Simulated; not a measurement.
Relaxing iodine (I2 molecule)

Computed with DFT, r2SCAN, plane waves (500 eV) with PAW, scalar-relativistic. (PAW data from PBE, frozen cores regenerated.)

k-point mesh 1×1×1, Fermi-Dirac smearing 0.01 eV, no spin polarisation. The box is fixed.

Starting structure:

```xyz
2
Lattice="12.0000 0.0000 0.0000 0.0000 12.3000 0.0000 0.0000 0.0000 12.6000" Properties=species:S:1:pos:R:3 pbc="T T T"
I     6.0000    6.1500    4.9600
I     6.0000    6.1500    7.6400
```

Task: What is the relaxed bond length?

Result: 2.670 Å (start 2.680 Å).

A run of the r2SCAN relaxation behind this (2 atoms in its input) took 4.7 min of wall time on one thread of Intel Xeon Platinum 8259CL (Skylake/Cascade Lake). The host was shared, and the program was a development build.
